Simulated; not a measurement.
Input

```yaml
crystal:
  lattice:
    - [0.0, 3.1822788056, 3.1822788056]
    - [3.1822788056, 0.0, 3.1822788056]
    - [3.1822788056, 3.1822788056, 0.0]
  atoms:
    - { symbol: Sn, position: [0.5, 0.5, 0.5] }
    - { symbol: Sn, position: [0.75, 0.75, 0.75] }
hamiltonian:
  xc: pbesol
  pseudopotentials:
    kind: paw
    paw:
      Sn: "pseudopotentials/Sn.paw"
basis:
  ecutwfc: 420
  fft_grid_basis: typed
kpoints:
  mp_grid: { grid: [14, 14, 14], shift: [0, 0, 0] }
magnetization:
  spin_polarized: false
scf:
  occupations: { method: fermi_dirac, width: 0.1 }
output:
  stress: true
```

and its output:

```
Warning: the record states the generating functional pbe (its physics header spells it `PBE`), which answers neither for hamiltonian.xc's functional nor for the pbesol family's — results may be inconsistent (PPs are generated against a specific XC)
Engine: dft, aarch64-unknown-linux-gnu
Pseudopotentials: kind: paw
Pseudopotential: Sn, paw, valence charge 14, recommended cutoff 420 eV (normal) 
Functional definition: PBEsol
  exchange = pbesol_x
  correlation = pbesol_c
Crystal: 2 atoms, lattice volume = 64.453 Å³
Basis set: ecut = 420 eV, 1243 PW (Γ)
Bands: 18, of which v1, the nominal top of the filled ones, is band 14 counted from 1 (13 counted from 0)
Symmetry: 48 space group operations
Space group: Fd-3m (ITA 227), of the structure as read, at distance tolerance 4.0e-5 Å
k-points: 104 of 2744
Non-local potential: Sn, projectors of the file, l = 0: 2, l = 1: 2, l = 2: 2, l = 3: 2
PAW form: soft (Blöchl's): semilocal exchange-correlation on the pseudo side does not see the compensation charge
PAW frozen core: Sn, regenerated for the run's functional, and the local potential with it (the file was generated under x = pbe(κ = 0.804, μ = 0.2195149727645171), c = pbe(β = 0.06672455060314922))
PAW one-centre angular grid: Sn, 590 points (default); XC on 64 Gauss nodes
Initial density: superposition of atomic densities (neutral atoms: chi_scale 0, normalization atom), corrected by the library's trained network
Initial wavefunctions: pseudopotential atomic-orbital guess
Functional: x = pbesol(κ = 0.804, μ = 0.12345679012345678), c = pbesol(β = 0.046)
SCF iter   1: F=—  HF=-11899.446688 eV  |F-HF|=—  |Δ(HF+E_count)|=         —  Δρ=2.57e-3  dr2=3.17e-3  ethr=1.77e-3  ⟨swp⟩=5.8  Hψ=10001  notcnv=0
SCF iter   2: F=—  HF=-11899.444499 eV  |F-HF|=—  |Δ(HF+E_count)|=   2.19e-3  Δρ=1.46e-3  dr2=1.33e-3  ethr=1.13e-5  ⟨swp⟩=2.2  Hψ=4180  notcnv=0
SCF iter   3: F=—  HF=-11899.444407 eV  |F-HF|=—  |Δ(HF+E_count)|=   9.20e-5  Δρ=3.89e-4  dr2=1.62e-4  ethr=4.76e-6  ⟨swp⟩=2.0  Hψ=3332  notcnv=0
SCF iter   4: F=—  HF=-11899.444466 eV  |F-HF|=—  |Δ(HF+E_count)|=   5.85e-5  Δρ=3.20e-4  dr2=9.37e-5  ethr=5.79e-7  ⟨swp⟩=2.0  Hψ=3264  notcnv=0
SCF iter   5: F=—  HF=-11899.444466 eV  |F-HF|=—  |Δ(HF+E_count)|=   2.35e-7  Δρ=7.90e-5  dr2=2.54e-6  ethr=3.35e-7  ⟨swp⟩=2.0  Hψ=3332  notcnv=0
SCF iter   6: F=-11899.444467 eV  HF=-11899.444467 eV  |F-HF|=7.84e-8  |Δ(HF+E_count)|=   5.27e-7  Δρ=8.73e-6  dr2=5.47e-8  ethr=3.57e-10  ⟨swp⟩=3.8  Hψ=7964  notcnv=0
SCF 1 converged in 6 iterations: F = -11899.444467 eV  dr2 = 5.47e-8
SCF converged after 6 iterations
Free energy (F): -11899.444467 eV
Harris-Foulkes:  -11899.444467 eV  (|F-HF|=7.84e-8)
Internal energy: -11899.440868 eV  (E = F + TS)
E sigma→0 (E₀):  -11899.442668 eV
Entropy (-TS):   -0.003598 eV (-1.799 meV/atom)
Fermi energy:    8.523002 eV
--- Per-component energies (eV) ---
  E_band       = -233.170998
  E_kinetic    = 377.366030
  E_local      = -2231.739899  (includes V_loc(G=0)·N_el)
  E_nonlocal   = -60.128163
  E_hartree    = 1295.164730
  E_xc         = -758.303953
  E_vxc        = -193.953758  (∫ρ·V_xc dr)
  E_paw        = -8133.621257  (= ΣΔE_a)
  E_vpaw       = -715.055248  (= ΣTr[D̂ρ^β])
  E_aug_tail   = -0.000001  (compensation charges beyond the density's cutoff)
  E_ewald      = -2388.748036
  E_core_change = 0.569680  (= ΣΔE_core)
  E_smearing   = -0.003598  (= −TS)
  E_closure    = -0.000000  (closes the sum)
  Σ components = -11899.444467   (vs F -11899.444467, Δ=0.00e0)
--- Stress (GPa, compression-positive) ---
        4.147588      -0.000000      -0.000000
       -0.000000       4.147588       0.000000
       -0.000000       0.000000       4.147588
  P = ⅓ Tr σ = 4.1476 GPa (41.476 kbar)
```

Timing: a run of the PBEsol equation of state behind this (2 atoms in its input) needed 3.1 s of wall time on 4 threads (processor not recorded). The program was a development build.
